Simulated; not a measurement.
An input:

```yaml
crystal:
  lattice:
    - [-1.530665259, 1.530665259, 1.530665259]
    - [1.530665259, -1.530665259, 1.530665259]
    - [1.530665259, 1.530665259, -1.530665259]
  atoms:
    - { symbol: P, position: [0.0, 0.0, 0.0] }
hamiltonian:
  xc: r2scan0
  pseudopotentials:
    kind: paw
    paw:
      P: "pseudopotentials/P.paw"
basis:
  ecutwfc: 500
  fft_grid_basis: typed
kpoints:
  mp_grid: { grid: [7, 7, 7], shift: [0, 0, 0] }
magnetization:
  spin_polarized: false
scf:
  occupations: { method: fermi_dirac, width: 0.1 }
```

Output

```
Engine: dft, x86_64-unknown-linux-gnu
Pseudopotentials: kind: paw
Pseudopotential: P, paw, valence charge 5, recommended cutoff 500 eV (meta_gga) 
Functional definition: r2SCAN0
  parameter a = 0.25
  parameter k0 = 0.174
  parameter k1 = 0.065
  parameter a1 = 4.9479
  exchange = (1 - a)*r2scan_x(k0 = k0, k1 = k1, a1 = a1) + a*exact_x
  correlation = r2scan_c
Crystal: 1 atoms, lattice volume = 14.345 Å³
Basis set: ecut = 500 eV, 369 PW (Γ), exchange–correlation on 80×80×80 points (64 copies of the dense FFT grid, shifted against one another)
Bands: 7, of which v1, the nominal top of the filled ones, is band 3 counted from 1 (2 counted from 0)
Symmetry: 48 space group operations
Space group: Im-3m (ITA 229), of the structure as read, at distance tolerance 2.4e-5 Å
k-points: 20 of 343
Non-local potential: P, projectors of the file, l = 0: 2, l = 1: 2, l = 2: 2
PAW form: soft (Blöchl's): semilocal exchange-correlation on the pseudo side does not see the compensation charge
PAW frozen core: P, regenerated for the run's functional, and the local potential with it (the file was generated under x = pbe(κ = 0.804, μ = 0.2195149727645171), c = pbe(β = 0.06672455060314922))
PAW one-centre angular grid: P, 302 points (default); XC on 160 Gauss nodes
Initial density: superposition of atomic densities (neutral atoms: chi_scale 0, normalization atom), corrected by the library's trained network
Initial wavefunctions: pseudopotential atomic-orbital guess
Functional: x = r2scan, c = r2scan; τ floored in thin density (d = 2e-4 eV/Å³), warm-up for x = 0.75 r2scan + 0.25 exact, c = r2scan; τ floored in thin density (d = 2e-4 eV/Å³)
SCF iter   1: F=—  HF=-758.176881 eV  |F-HF|=—  |Δ(HF+E_count)|=         —  Δρ=5.70e-3  dr2=3.21e-3  dr2_τ=2.63e-3  ethr=1.77e-3  ⟨swp⟩=6.8  Hψ=673  notcnv=0
SCF iter   2: F=—  HF=-758.197948 eV  |F-HF|=—  |Δ(HF+E_count)|=   2.11e-2  Δρ=3.02e-3  dr2=6.76e-4  dr2_τ=5.10e-5  ethr=6.42e-5  ⟨swp⟩=3.1  Hψ=342  notcnv=0  defer=1
iter 3 solved again at ethr=6.58e-7 eV; its pass at ethr=1.35e-5 eV (dr2=3.29e-5 eV) is discarded
SCF iter   3: F=—  HF=-758.198890 eV  |F-HF|=—  |Δ(HF+E_count)|=   9.42e-4  Δρ=6.76e-4  dr2=3.29e-5  dr2_τ=2.17e-6  ethr=6.58e-7  ⟨swp⟩=2.0  Hψ=440  notcnv=0
SCF iter   4: F=—  HF=-758.198945 eV  |F-HF|=—  |Δ(HF+E_count)|=   5.45e-5  Δρ=6.21e-5  dr2=3.91e-7  dr2_τ=1.09e-8  ethr=6.57e-7  ⟨swp⟩=3.0  Hψ=252  notcnv=0
SCF iter   5: F=—  HF=-758.198946 eV  |F-HF|=—  |Δ(HF+E_count)|=   1.04e-6  Δρ=1.24e-5  dr2=1.71e-8  dr2_τ=5.75e-10  ethr=7.83e-9  ⟨swp⟩=3.0  Hψ=252  notcnv=0
SCF iter   6: F=—  HF=-758.198946 eV  |F-HF|=—  |Δ(HF+E_count)|=   4.93e-8  Δρ=4.78e-6  dr2=2.43e-9  dr2_τ=5.81e-11  ethr=3.43e-10  ⟨swp⟩=3.0  Hψ=253  notcnv=0
SCF iter   7: F=-758.198946 eV  HF=-758.198946 eV  |F-HF|=1.26e-10  |Δ(HF+E_count)|=   7.85e-9  Δρ=7.22e-7  dr2=6.00e-11  dr2_τ=1.30e-12  ethr=4.85e-11  ⟨swp⟩=3.0  Hψ=252  notcnv=0
SCF 1 converged in 7 iterations: F = -758.198946 eV  dr2 = 6.00e-11
Initial density: handed on by an earlier stage of this run
Initial wavefunctions: those handed on with the density
Functional: x = 0.75 r2scan + 0.25 exact, c = r2scan; τ floored in thin density (d = 2e-4 eV/Å³)
Frozen-core exchange: fock
iter 1 solved again at ethr=4.29e-5 eV; its pass at ethr=1.00e-1 eV (dr2=2.15e-3 eV) is discarded
SCF iter   1: F=—  HF=-757.804945 eV  |F-HF|=—  |Δ(HF+E_count)|=         —  Δρ=4.00e-3  dr2=2.40e-3  dr2_τ=1.61e-4  ethr=4.29e-5  ⟨swp⟩=3.9  Hψ=698  notcnv=0
SCF iter   2: F=—  HF=-757.805238 eV  |F-HF|=—  |Δ(HF+E_count)|=   2.92e-4  Δρ=2.10e-3  dr2=6.26e-4  dr2_τ=5.58e-6  ethr=4.29e-5  ⟨swp⟩=2.0  Hψ=195  notcnv=0
SCF iter   3: F=—  HF=-757.805190 eV  |F-HF|=—  |Δ(HF+E_count)|=   4.76e-5  Δρ=3.48e-4  dr2=1.60e-5  dr2_τ=1.18e-6  ethr=1.25e-5  ⟨swp⟩=2.9  Hψ=233  notcnv=0
SCF iter   4: F=-757.805183 eV  HF=-757.805183 eV  |F-HF|=2.45e-7  |Δ(HF+E_count)|=   7.43e-6  Δρ=6.14e-5  dr2=2.46e-7  dr2_τ=1.55e-8  ethr=2.99e-7  ⟨swp⟩=2.4  Hψ=264  notcnv=0  defer=1
SCF 2 stopped early in 4 iterations: F = -757.805183 eV  dr2 = 2.46e-7
hybrid outer 1: dexx = +1.042e-3 eV, tail = 6.06e-7 eV
Frozen-core exchange: fock
SCF iter   1: F=—  HF=-757.805185 eV  |F-HF|=—  |Δ(HF+E_count)|=         —  Δρ=3.64e-6  dr2=1.27e-9  dr2_τ=8.51e-10  ethr=6.06e-8  ⟨swp⟩=5.3  Hψ=472  notcnv=0
SCF iter   2: F=-757.805185 eV  HF=-757.805185 eV  |F-HF|=1.08e-9  |Δ(HF+E_count)|=   1.08e-8  Δρ=2.34e-6  dr2=3.39e-10  dr2_τ=1.55e-11  ethr=8.83e-12  ⟨swp⟩=4.0  Hψ=332  notcnv=0  defer=4
SCF 3 converged in 2 iterations: F = -757.805185 eV  dr2 = 3.39e-10
hybrid outer 2: dexx = +8.661e-9 eV, tail = 7.21e-10 eV, Δε = 5.89e-4 eV (about 3.33e-5 eV left of the loop's levels)
hybrid SCF converged: 2 outer / 6 inner (+7 warm-up), last move |dexx| = 8.66e-9 eV, tail = 7.21e-10 eV
Stability not checked: this state was not tested for a lower state beside it, because the functional holds exact exchange (a hybrid, or Hartree-Fock), whose exchange loop this test does not read (fock_operator; see scf.lower_state_search)
Free energy (F): -757.805185 eV
Frozen-core exchange: fock
Harris-Foulkes:  -757.805185 eV  (|F-HF|=1.08e-9)
Internal energy: -757.796157 eV  (E = F + TS)
E sigma→0 (E₀):  -757.800671 eV
Entropy (-TS):   -0.009028 eV (-9.028 meV/atom)
Fermi energy:    11.645735 eV
--- Per-component energies (eV) ---
  E_band       = 16.917433
  E_kinetic    = 68.959915
  E_local      = -14.754676  (includes V_loc(G=0)·N_el)
  E_nonlocal   = 32.495269
  E_hartree    = 2.650865
  E_xc         = -45.333983
  E_vxc        = -49.942407  (∫ρ·V_xc dr)
  E_exx        = -9.674503  (= α·E_x^exact, valence–valence)
  E_paw        = -578.032450  (= ΣΔE_a)
  E_vpaw       = -7.776894  (= ΣTr[D̂ρ^β])
  E_aug_tail   = 0.000001  (compensation charges beyond the density's cutoff)
  E_vtau       = 1.983442  (kinetic-family band-sum trace: ∫τ·v_τ [+ j·A + Jᵃ·Aᵃ] dr)
  E_ewald      = -213.974247
  E_core_change = -0.132348  (= ΣΔE_core)
  E_smearing   = -0.009028  (= −TS)
  E_closure    = 0.000000  (closes the sum)
  Σ components = -757.805185   (vs F -757.805185, Δ=-1.14e-13)
--- Band table (eV; the first three rows and the last of 20) ---
  k-point 0: bands = ["-8.1222", "20.0637", "20.0637", "20.0637", "24.8896"]
  k-point 1: bands = ["-7.4346", "16.2614", "18.1622", "19.6446", "23.3778"]
  k-point 2: bands = ["-5.3754", "9.2768", "15.9277", "18.7198", "21.2436"]
  k-point 19: bands = ["3.7132", "8.0447", "8.0447", "8.7773", "14.9273"]
  guard bands above this table: 2 of the run's 7 bands. The solve was not asked for them (output.publish_guard_bands: true or output.eigenvalues: true publishes all)
```

Command:

```sh
dft run input.yaml --threads 4 --pin off --max-ram 8192MiB --backend cpu --events-out ev --progress --plain --runs-dir out
```

On 4 threads of Intel(R) Xeon(R) 6975P-C (Granite Rapids) (shared host) this took about 2.1 s of wall time and 5.7 s of CPU time, with 0.64 GiB at the peak.
